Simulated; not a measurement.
Level of theory: DFT PBE, scalar-relativistic, plane waves, PAW. All cells share a 420 eV cutoff and Γ-centred k meshes spaced about 0.3 Å⁻¹ or finer (0.25 for metals, 2π included). No spin polarisation.

Relaxed structures of Ti5Si2Te, with energies over the first row. Coordination counts Si or Te atoms around Ti (for each partner element, those within 1.25 times its shortest distance or 1.15 times the sum of covalent radii, where it is the nearest in units of that sum or under 1.3; a slash parts the counts of unlike sites).

```
#  form                        sites  V (Å³/atom)  coordination  ΔE (meV/atom)
1  Cmcm  Ti 8e, 4c, 8g; Si 8g; Te 4c         16.6        Ti 5/6              0
2  R-3m  Ti 3b, 6c, 6c; Si 6c; Te 3a         18.0        Ti 4/6            274
```

A further structure, relaxed alike:

```cif
data_structure
_symmetry_space_group_name_H-M 'P 1'
_symmetry_Int_Tables_number 1
_cell_length_a 7.6457
_cell_length_b 7.6457
_cell_length_c 7.6457
_cell_angle_alpha 128.867
_cell_angle_beta 128.867
_cell_angle_gamma 75.224
_cell_volume 263.75
loop_
_atom_site_label
_atom_site_type_symbol
_atom_site_fract_x
_atom_site_fract_y
_atom_site_fract_z
_atom_site_occupancy
Ti1 Ti 0.02077 0.19442 0.50000 1
Ti2 Ti 0.97923 0.80558 0.50000 1
Ti3 Ti 0.30558 0.47923 0.50000 1
Ti4 Ti 0.69442 0.52077 0.50000 1
Ti5 Ti 0.19442 0.69442 0.17365 1
Ti6 Ti 0.80558 0.30558 0.82635 1
Ti7 Ti 0.47923 0.97923 0.17365 1
Ti8 Ti 0.52077 0.02077 0.82635 1
Ti9 Ti 0.50000 0.50000 0.00000 1
Ti10 Ti 0.00000 0.00000 0.00000 1
Si1 Si 0.86767 0.36767 0.23533 1
Si2 Si 0.13233 0.63233 0.76467 1
Si3 Si 0.36767 0.13233 0.50000 1
Si4 Si 0.63233 0.86767 0.50000 1
Te1 Te 0.75000 0.75000 0.00000 1
Te2 Te 0.25000 0.25000 0.00000 1
```

Question: Where does it fall in the ranking, and at what energy?

Answer: It is the lowest, 74 meV/atom below row 1, with space group I4/mcm (No. 140) and 16.5 Å³/atom. Counting Si or Te atoms around Ti, this cell and row 1 both have Ti 5/6. This cell holds Si–Si pairs (shortest 2.47 Å); in row 1 the shortest Si–Si distance is 3.06 Å. Around Ti on a site of symmetry m lie 3 Si at 2.57–2.61 Å, 2 Te at 2.79 Å and 4 Ti at 3.01–3.07 Å; Ti on a site of symmetry 4/m has 4 Si at 2.58 Å, 8 Ti at 3.01 Å and 2 Te at 3.03 Å; around Si lie 1 Si at 2.47 Å and 8 Ti at 2.57–2.61 Å; around Te lie 8 Ti at 2.79 Å and 2 Ti at 3.03 Å.

Spin–orbit coupling, which can matter for Te, is left out. Trial moments fell under 0.15 μB along the way in I4/mcm and R-3m; another start might hold them. Cells relaxed within their symmetry can be saddle points. Some structure types and database cells were kept out of the candidates from the start, so a known form may be missing.

Wall-clock times with 8 to 16 atoms in the input, where recorded: PBE single point (2 runs), 96 s to 2.5 min each; PBE cell relaxation (3 runs), 8.6 to 14 min each. They ran on one thread of Arm Neoverse V2. Launch command: `dft run input.yaml --threads 1 --pin off --max-ram 2560MiB --backend cpu --events-out ev --progress --plain --runs-dir out`. Each time covers all that its run computed. The hosts were shared with other jobs. The program was a development build.
